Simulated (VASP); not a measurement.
# MoS2 in VASP: further runs

One slab, MoS2, is run at these levels: PBE; tasks: single point.

All numbers are computed with VASP 6.6.1; they aren't measurements. Logs are shortened: lines on timing, memory, paths and dates and some standing lists are left out, and cuts for length are marked.

**1. Starting point**

The cell holds a slab with vacuum, 6 atoms: a = 3.172 Å, b = 3.172 Å, c = 43.380 Å, α = 90.00°, β = 90.00°, γ = 120.00°.

The cell was built by a generator and needn't be a form met in nature.

**2. Single point, PBE**

File INCAR:

```
SYSTEM = MoS2
PREC     = Accurate       ! precision mode
ENCUT    = 520            ! plane-wave cutoff, eV
EDIFF    = 1E-6           ! SCF threshold, eV
ISMEAR   = 0              ! smearing method
SIGMA    = 0.01           ! smearing width, eV
LREAL    = .False.        ! projectors in reciprocal space
LASPH    = .True.         ! aspherical terms in the spheres
NELM     = 100            ! most SCF steps
ALGO     = Fast           ! electronic algorithm
ISIF     = 2              ! what is computed and relaxed
LWAVE    = .False.        ! write WAVECAR
LCHARG   = .True.         ! write CHGCAR
LDIPOL   = .True.       
IDIPOL   = 3            
DIPOL    = 0.5 0.5 0.323
GGA      = PE             ! functional
LELF     = .True.         ! ELF
LVHAR    = .True.       
LVACPOTAV= .True.       
NBANDS   = 35             ! bands
```

File KPOINTS:

```
Automatic mesh
0
Gamma
  9 9 1
  0 0 0
```

File POSCAR:

```
MoS2
1.0
    3.1715647513      0.0000000000      0.0000000000
   -1.5857823756      2.7466556444      0.0000000000
    0.0000000000      0.0000000000     43.3800358432
Mo S
2 4
Direct
    0.3333333333      0.6666666667      0.2443412392
    0.0000000000      0.0000000000      0.4011169642
    0.6666666667      0.3333333333      0.2802091726
    0.6666666667      0.3333333333      0.2084735164
    0.6666666667      0.3333333333      0.4369846870
    0.6666666667      0.3333333333      0.3652490308
```

Potentials or basis: VASP PAW PBE potentials, release 64 (Mo_sv, S).

Command:

```
$ cat potpaw_PBE.64/Mo_sv/POTCAR potpaw_PBE.64/S/POTCAR > POTCAR
$ mpirun -np 1 vasp_std > vasp.out
```

OUTCAR:

```text
SYSTEM = MoS2
   PREC = Accurate
   ENCUT = 520
   EDIFF = 1E-6
   ISMEAR = 0
   LREAL = .False.
   LASPH = .True.
   NELM = 100
   ISIF = 2
   GGA = PE

 ion  position               nearest neighbor table
   1  0.333  0.667  0.244-   4 2.40   4 2.40   4 2.40   3 2.40   3 2.40   3 2.40
   2  0.000  0.000  0.401-   5 2.40   5 2.40   5 2.40   6 2.40   6 2.40   6 2.40
   3  0.667  0.333  0.280-   1 2.40   1 2.40   1 2.40
   4  0.667  0.333  0.208-   1 2.40   1 2.40   1 2.40
   5  0.667  0.333  0.437-   2 2.40   2 2.40   2 2.40
   6  0.667  0.333  0.365-   2 2.40   2 2.40   2 2.40

  LATTYP: Found a hexagonal cell.
 ALAT       =     3.1715647513
 C/A-ratio  =    13.6778023609

  Lattice vectors:

 A1 = (   3.1715647513,   0.0000000000,   0.0000000000)
 A2 = (  -1.5857823756,   2.7466556444,   0.0000000000)
 A3 = (   0.0000000000,   0.0000000000,  43.3800358432)

Analysis of symmetry for initial positions (statically):
=====================================================================
 Subroutine PRICEL returns:
 Original cell was already a primitive cell.

 Routine SETGRP: Setting up the symmetry group for a
 hexagonal supercell.

 Subroutine GETGRP returns: Found 12 space group operations
 (whereof  6 operations were pure point group operations)
 out of a pool of 24 trial point group operations.

The static configuration has the point symmetry C_3v.
 The point group associated with its full space group is D_3d.

Analysis of symmetry for dynamics (positions and initial velocities):
=====================================================================
 Subroutine PRICEL returns:
 Original cell was already a primitive cell.

 Routine SETGRP: Setting up the symmetry group for a
 hexagonal supercell.

 Subroutine GETGRP returns: Found 12 space group operations
 (whereof  6 operations were pure point group operations)
 out of a pool of 24 trial point group operations.

The dynamic configuration has the point symmetry C_3v.
 The point group associated with its full space group is D_3d.

 Subroutine INISYM returns: Found 12 space group operations
 (whereof  6 operations are pure point group operations),
 and found     1 'primitive' translations

----------------------------------------------------------------------------------------

                                     Primitive cell

  volume of cell :     377.8920
[... 91 lines left out ...]
   ISYM   =      2    0-nonsym 1-usesym 2-fastsym
   POTIM  = 0.5000    time-step for ionic-motion
   TEBEG  =    0.0;   TEEND  =   0.0 temperature during run
   PSTRESS=    0.0 pullay stress
   NELECT =      52.0000    total number of electrons
   NUPDOWN=      -1.0000    fix difference up-down
   EMIN   =  10.00;   EMAX   =-10.00  energy-range for DOS
   EFERMI =   0.00;   METHOD = LEGACY
   ISMEAR =     0;   SIGMA  =   0.01  broadening in eV -4-tet -1-fermi 0-gaus
   EFERMI_NEDOS =   21; number of points for ismear=-14 and -15
   IALGO  =     68    algorithm
   IMIX   =      4    mixing-type and parameters
     AMIX     =   0.40;   BMIX     =  1.00
     AMIX_MAG =   1.60;   BMIX_MAG =  1.00
  volume/ion in A,a.u.               =      62.98       425.02
  Fermi-wavevector in a.u.,A,eV,Ry     =   0.845188  1.597174  9.719226  0.714343
  Thomas-Fermi vector in A             =   1.960336
   LORBIT       =      0    0 simple, 1 ext, 2 COOP (PROOUT), +10 PAW based schemes
   GGA     = PE    functional components
   LHFCALC =     F    Hartree Fock is set to
   AEXX    =    0.0000 exact exchange contribution
   IVDW    =     0    specifies the selected vdW correction
   LEPSILON=     F    determine dielectric tensor
   LRPA    =     F    only Hartree local field effects (RPA)
 non-spin polarized calculation
 RMM-DIIS sequential band-by-band and
 Gauss-broadening in eV      SIGMA  =   0.01
  energy-cutoff  :      520.00
  volume of cell :      377.89
 maximum number of plane-waves:     10224
 NGX is ok and might be reduce to    24
   NGX = 11   NGY = 11   NGZ =161

 dipolmoment           0.000000      0.000000      0.000003 electrons x Angstroem

 number of electron      51.9999999 magnetization

 dipolmoment           0.000000      0.000000     -0.000000 electrons x Angstroem

 Free energy of the ion-electron system (eV)
  ---------------------------------------------------
  ext. energy  EPLUGINS =         0.00000000
  ---------------------------------------------------
  free energy    TOTEN  =       -43.67895467 eV

  energy without entropy =      -43.67895467  energy(sigma->0) =      -43.67895467

 E-fermi :  -1.9538     XC(G=0):  -3.3702

 val. band max:       -2.0577880958   @ k =   0.0000   0.0000   0.0000
 cond. band min:      -0.6109268391   @ k =   0.3333   0.3333   0.0000
 fundamental gap:      1.4468612567
 Fermi energy:        -1.9538492759

 k-point     1 :       0.0000    0.0000    0.0000
  band No.  band energies     occupation
      1     -63.1500      2.00000
      2     -63.1500      2.00000
      3     -37.3009      2.00000
      4     -37.3009      2.00000
      5     -37.0840      2.00000
      6     -37.0840      2.00000
[... 445 lines left out ...]
     34       2.7599      0.00000
     35       4.7884      0.00000

------------------------ aborting loop because EDIFF is reached ----------------------------------------

  FORCE on cell =-STRESS in cart. coord.  units (eV):
  Direction    XX          YY          ZZ          XY          YZ          ZX
  --------------------------------------------------------------------------------------
  -------------------------------------------------------------------------------------
  Total        1.1621974      1.1621974      1.5543197      0.0000000      0.0000000      0.0000000
  in kB        4.9274561      4.9274561      6.5899668      0.0000000      0.0000000      0.0000000
  external PRESSURE =       5.4816263 kB  Pullay stress =       0.0000000 kB

 VOLUME and BASIS-vectors are now :
 -----------------------------------------------------------------------------
  energy-cutoff  :      520.00
  volume of cell :      377.89
      direct lattice vectors                 reciprocal lattice vectors
     3.171564751  0.000000000  0.000000000     0.315301776  0.182039565  0.000000000
    -1.585782376  2.746655644  0.000000000     0.000000000  0.364079131  0.000000000
     0.000000000  0.000000000 43.380035843     0.000000000  0.000000000  0.023052079

 POSITION                                       TOTAL-FORCE (eV/Angst)
 -----------------------------------------------------------------------------------
     -0.00000      1.83110     10.59953        -0.000000      0.000000     -0.015784
      0.00000      0.00000     17.40047         0.000000     -0.000000      0.015784
      1.58578      0.91555     12.15548         0.000000     -0.000000      0.129197
      1.58578      0.91555      9.04359         0.000000      0.000000     -0.198538
      1.58578      0.91555     18.95641        -0.000000      0.000000      0.198538
      1.58578      0.91555     15.84452        -0.000000      0.000000     -0.129197
 -----------------------------------------------------------------------------------
    total drift:                               -0.000000      0.000000      0.000064

  FREE ENERGIE OF THE ION-ELECTRON SYSTEM (eV)
  ---------------------------------------------------
  free  energy   TOTEN  =       -43.6789546689 eV

  energy  without entropy=      -43.6789546689  energy(sigma->0) =      -43.67895467

 vacuum level on the upper side and lower side of the slab         3.615         3.615
```

OSZICAR:

```text
N       E                     dE             d eps       ncg     rms          rms(c)
DAV:   1     0.451756129471E+03    0.45176E+03   -0.25428E+04  1040   0.118E+03
DAV:   2    -0.543337406203E+01   -0.45719E+03   -0.44402E+03  1153   0.282E+02
DAV:   3    -0.456297415046E+02   -0.40196E+02   -0.39832E+02  1066   0.787E+01
[... 16 lines left out ...]
RMM:  20    -0.436789353258E+02   -0.14953E-04   -0.50217E-07   588   0.325E-03    0.215E-03
RMM:  21    -0.436789463637E+02   -0.11038E-04   -0.43595E-07   522   0.181E-03    0.158E-03
RMM:  22    -0.436789498243E+02   -0.34606E-05   -0.69348E-08   316   0.116E-03    0.148E-03
RMM:  23    -0.436789543124E+02   -0.44880E-05   -0.20970E-07   457   0.145E-03    0.303E-04
RMM:  24    -0.436789546689E+02   -0.35651E-06   -0.18518E-08   183   0.842E-04
   1 F= -.43678955E+02 E0= -.43678955E+02  d E =-.841199E-51
```

It took 4.2 min on 1 thread of Intel Xeon Platinum 8488C (Sapphire Rapids), shared host; peak memory 0.5 GiB.

What came out:

* Free energy: -43.6790 eV
* Largest force: 0.199 eV/Å
* Band gap on the k mesh: 1.45 eV, indirect (least direct gap 1.71 eV)
* Ionisation potential of the upper face: 5.67 eV

Forces in eV/Å, atoms in the order of the input:
```
Mo   0.000  0.000 -0.016
Mo   0.000  0.000  0.016
S    0.000  0.000  0.129
S    0.000  0.000 -0.199
S    0.000  0.000  0.199
S    0.000  0.000 -0.129
```

**3. Single point, PBE**

File INCAR:

```
  PREC = Accurate
  ENCUT = 520
  EDIFF = 1E-6
  ISMEAR = 0
  SIGMA = 0.01
  LREAL = False
  LASPH = True
  NELM = 100
  ALGO = Fast
  ISIF = 2
  LWAVE = False
  LCHARG = True
  LDIPOL = True
  IDIPOL = 3
  DIPOL = 0.5 0.5 0.323
  GGA = PE
  LELF = True
  LVHAR = True
  LVACPOTAV = True
  NBANDS = 35
```

File KPOINTS:

```
regular mesh
0
Gamma
  9 9 1
```

POSCAR is that of step 2.

Potentials or basis: VASP PAW PBE potentials, release 64 (Mo_sv, S).

Command:

```
$ cat potpaw_PBE.64/Mo_sv/POTCAR potpaw_PBE.64/S/POTCAR > POTCAR
$ mpirun -np 1 vasp_std > vasp.out
```

OUTCAR:

```text
PREC = Accurate
   ENCUT = 520
   EDIFF = 1E-6
   ISMEAR = 0
   LREAL = False
   LASPH = True
   NELM = 100
   ISIF = 2
   GGA = PE

 ion  position               nearest neighbor table
   1  0.333  0.667  0.244-   4 2.40   4 2.40   4 2.40   3 2.40   3 2.40   3 2.40
   2  0.000  0.000  0.401-   5 2.40   5 2.40   5 2.40   6 2.40   6 2.40   6 2.40
   3  0.667  0.333  0.280-   1 2.40   1 2.40   1 2.40
   4  0.667  0.333  0.208-   1 2.40   1 2.40   1 2.40
   5  0.667  0.333  0.437-   2 2.40   2 2.40   2 2.40
   6  0.667  0.333  0.365-   2 2.40   2 2.40   2 2.40

  LATTYP: Found a hexagonal cell.
 ALAT       =     3.1715647513
 C/A-ratio  =    13.6778023609

[... 653 lines left out ...]
  Total        1.1621974      1.1621974      1.5543197      0.0000000      0.0000000      0.0000000
  in kB        4.9274561      4.9274561      6.5899668      0.0000000      0.0000000      0.0000000
  external PRESSURE =       5.4816263 kB  Pullay stress =       0.0000000 kB

 VOLUME and BASIS-vectors are now :
 -----------------------------------------------------------------------------
  energy-cutoff  :      520.00
  volume of cell :      377.89
      direct lattice vectors                 reciprocal lattice vectors
     3.171564751  0.000000000  0.000000000     0.315301776  0.182039565  0.000000000
    -1.585782376  2.746655644  0.000000000     0.000000000  0.364079131  0.000000000
     0.000000000  0.000000000 43.380035843     0.000000000  0.000000000  0.023052079

 POSITION                                       TOTAL-FORCE (eV/Angst)
 -----------------------------------------------------------------------------------
     -0.00000      1.83110     10.59953        -0.000000      0.000000     -0.015784
      0.00000      0.00000     17.40047         0.000000     -0.000000      0.015784
      1.58578      0.91555     12.15548         0.000000     -0.000000      0.129197
      1.58578      0.91555      9.04359         0.000000      0.000000     -0.198538
      1.58578      0.91555     18.95641        -0.000000      0.000000      0.198538
      1.58578      0.91555     15.84452        -0.000000      0.000000     -0.129197
 -----------------------------------------------------------------------------------
    total drift:                               -0.000000      0.000000      0.000064

  FREE ENERGIE OF THE ION-ELECTRON SYSTEM (eV)
  ---------------------------------------------------
  free  energy   TOTEN  =       -43.6789546689 eV

  energy  without entropy=      -43.6789546689  energy(sigma->0) =      -43.67895467

 vacuum level on the upper side and lower side of the slab         3.615         3.615
```

OSZICAR:

```text
N       E                     dE             d eps       ncg     rms          rms(c)
DAV:   1     0.451756129471E+03    0.45176E+03   -0.25428E+04  1040   0.118E+03
DAV:   2    -0.543337406203E+01   -0.45719E+03   -0.44402E+03  1153   0.282E+02
DAV:   3    -0.456297415046E+02   -0.40196E+02   -0.39832E+02  1066   0.787E+01
[... 16 lines left out ...]
RMM:  20    -0.436789353258E+02   -0.14953E-04   -0.50217E-07   588   0.325E-03    0.215E-03
RMM:  21    -0.436789463637E+02   -0.11038E-04   -0.43595E-07   522   0.181E-03    0.158E-03
RMM:  22    -0.436789498243E+02   -0.34606E-05   -0.69348E-08   316   0.116E-03    0.148E-03
RMM:  23    -0.436789543124E+02   -0.44880E-05   -0.20970E-07   457   0.145E-03    0.303E-04
RMM:  24    -0.436789546689E+02   -0.35651E-06   -0.18518E-08   183   0.842E-04
   1 F= -.43678955E+02 E0= -.43678955E+02  d E =-.841199E-51
```

stdout:

```text
POSCAR found type information on POSCAR MoS
 POSCAR found :  2 types and       6 ions
 scaLAPACK will be used
 LDA part: xc-table for (Slater+PW92), standard interpolation
 POSCAR, INCAR and KPOINTS ok, starting setup
 FFT: planning ... GRIDC
 FFT: planning ... GRID_SOFT
 FFT: planning ... GRID
 WAVECAR not read
 entering main loop
 -----------------------------------------------------------------------------
|                                                                             |
|           W    W    AA    RRRRR   N    N  II  N    N   GGGG   !!!           |
|           W    W   A  A   R    R  NN   N  II  NN   N  G    G  !!!           |
|           W    W  A    A  R    R  N N  N  II  N N  N  G       !!!           |
|           W WW W  AAAAAA  RRRRR   N  N N  II  N  N N  G  GGG   !            |
|           WW  WW  A    A  R   R   N   NN  II  N   NN  G    G                |
|           W    W  A    A  R    R  N    N  II  N    N   GGGG   !!!           |
|                                                                             |
|     Did not find any points to average over, which means that no vacuum     |
|     field-free region was found. Please increase the size of  your cell     |
|     in the dimension of the dipole correction to obtain accurate            |
|     workfunction values.                                                    |
|                                                                             |
 -----------------------------------------------------------------------------
```

Wall time 4.4 min (1 thread of Intel Xeon Platinum 8488C (Sapphire Rapids), shared host); peak memory 0.51 GiB.

What came out:

```
Free energy                            : -43.6790 eV
Largest force                          : 0.199 eV/Å
Band gap on the k mesh                 : 1.45 eV, indirect (least direct gap 1.71 eV)
Ionisation potential of the upper face : 5.67 eV
```

Forces in eV/Å, atoms in the order of the input:
```
Mo   0.000  0.000 -0.016
Mo   0.000  0.000  0.016
S    0.000  0.000  0.129
S    0.000  0.000 -0.199
S    0.000  0.000  0.199
S    0.000  0.000 -0.129
```

Levels at points of the mesh, in eV from the valence-band top:
```csv
k point,band 23,band 24,band 25,band 26,band 27,band 28,band 29,band 30
"(0.00, 0.00, 0.00)",-1.76,-1.74,-0.40,0.00,2.54,2.54,2.56,2.56
```
